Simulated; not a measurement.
# NaGdS2 in the NaFeO2-type structure

The computed numbers are results of PBE, scalar-relativistic (collinear spin) in a plane-wave PAW code at 420 eV, Γ-centred 10×10×10 mesh, 0.05 eV Gaussian smearing; PAW files: the program's generated set soft_2.

```
Na Gd S
1.0
     2.01779    1.16497    6.67475
    -2.01779    1.16497    6.67475
     0.00000   -2.32994    6.67475
Na Gd S
1 1 2
Direct
  0.50000 0.50000 0.50000
  0.00000 0.00000 0.00000
  0.25736 0.25736 0.25736
  0.74264 0.74264 0.74264
```

The start was a prototype's sites filled with these elements; the Crystallography Open Database holds the compound in this structure.

Magnetic state: ferromagnetic, site spin moments Gd 6.90 μB.

The run above is the reference. The same cell was run again with other input settings; several of them aren't fit for production, so the rows show the settings' effect and aren't properties of the material.

| keys changed | outcome | ΔE (meV/atom) | P (GPa) | gap on the mesh (eV) | cell moment (μB) | largest force component (eV/Å) | SCF iterations | rough core-seconds | new warnings |
| --- | --- | --- | --- | --- | --- | --- | --- | --- | --- |
| none (reference) | converged | 0.0 | 0.0 | 1.75 | 7.00 | 0.002 | – | – | – |
| basis.ecutwfc: 420 → "300 eV" | converged | 72.3 | 0.0 | 1.59 | 7.00 | 0.001 | 10 | 60 | cutoff below recommended |
| hamiltonian.hubbard: {"sites": [{"species": "Gd", "l": "f", "u_eff": 3.0}], "double_counting": "amf"} | converged | – | 0.0 | 1.78 | 7.00 | 0.003 | 16 | 130 | – |
| basis.ecutwfc: 420 → "700 eV" | converged | -0.7 | 0.0 | 1.75 | 7.00 | 0.002 | 11 | 140 | – |
| kpoints.mp_grid.grid: [10, 10, 10] → [7, 7, 7]; scf.occupations.width: 0.05 → null; scf.occupations.method: "gaussian" → "tetrahedron_uncorrected"; crystal.symmetry: {"detect": false} | converged | 0.1 | 0.0 | 1.75 | 7.00 | 0.002 | 13 | 250 | band table not solved further |

ΔE is the energy with the smearing extrapolated to zero. It is left out where the change alters the Hamiltonian or the spin treatment. The varied runs start from atomic densities (corrected by the program's trained start where that serves), with the default search for lower states unless a row changes it, while the reference went on from a saved state, so a magnet may end in another state whatever the setting.

**Question.** What happens with these changes: scf.occupations.width: 0.05 → 0.2; basis.ecutwfc: 420 → "22.0 Ry"?

**Answer.** outcome converged, ΔE (meV/atom) 74.8, P (GPa) 0.0, gap on the mesh (eV) 1.59, cell moment (μB) 7.00, largest force component (eV/Å) 0.001, SCF iterations 10, rough core-seconds 40, new warnings cutoff below recommended.

Around-mean-field double counting counts from each spin's mean occupation, so it hardly shifts a half-filled, fully polarised shell: those rows don't show that a U is idle.

2 further runs (cut off, refused for memory, with changed atoms or starts, or in doubt) are left out.

Of the reference: Semilocal functionals without a U place occupied f levels too high and empty ones too low, so gaps that touch them come out too small. For elements this heavy, spin–orbit coupling would shift levels and gaps; it isn't included here. The run wasn't fully tested for a lower electronic state. Site moments are of spin, integrated over atomic spheres. The moments were started parallel, and the real magnetic order may be another.

Hardware for the timed runs behind this: 2 threads of Arm Neoverse N1. The hosts were shared, and the program was a development build.
